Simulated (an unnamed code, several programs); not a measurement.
An ordered 4-atom cell of Na2BrF on the rocksalt lattice (R-3m), relaxed with r2SCAN in the unnamed code (plane waves, PAW): space group R-3m (No. 166), trigonal; a = 3.760 Å, c = 18.385 Å in the conventional setting, 18.76 Å³ an atom. Around F lie 6 Na at 2.49 Å; around Br lie 6 Na at 2.85 Å; around Na lie 3 F at 2.49 Å and 3 Br at 2.85 Å. The cell was then scaled with its shape and fractional coordinates held, which makes it stiffer than a relaxed compression. All values are calculated for a non-magnetic cell, which may be hypothetical.

| V (Å³/atom) | E (meV/atom) |
| --- | --- |
| 17.632 | 7.76 |
| 18.195 | 1.84 |
| 18.758 | 0.00 |
| 19.883 | 6.12 |

Question: Pass a cubic E = c₀ + c₁u + c₂u² + c₃u³, with u = V − 18.617 Å³, through these points.

Answer: c₀ = 0.11, c₁ = -1.583, c₂ = 5.718, c₃ = -0.5673 (meV and Å³).

Question: Where is the minimum, and what bulk modulus follows?

Answer: dE/du = 0 at u = +0.141, so V₀ = 18.76 Å³. B = V₀ d²E/dV² = 18.76 × (2c₂ + 6c₃u) = 18.76 × 10.954 = 205 meV/Å³, and 1 meV/Å³ is 0.16022 GPa: 33 GPa. A third-order Birch-Murnaghan fit to all five points gives 18.76 Å³ and 33 GPa.

Question: Predict the energy and the pressure at the withheld volume, 19.320 Å³.

Answer: With u = +0.703: E ≈ 1.63 meV and P = −dE/dV ≈ -0.90 GPa. The run gives 1.60 meV and, from its stress, -0.89 GPa.

The PAW potentials are those of the set soft_1; totals can't be set beside those of other sets.

Timing: 5 of the runs behind this (r2SCAN single point; inputs of 4 atoms) took 1.6 to 1.9 s of wall time each (median 1.7 s), on 2 threads of AMD EPYC 9R45 (Zen 5). Launch command: `dft run input.yaml --threads 2 --pin off --max-ram 2764MiB --backend cpu --events-out ev --progress --plain --runs-dir out`. The hosts were shared, so the times are rough. The unnamed code was a development build.
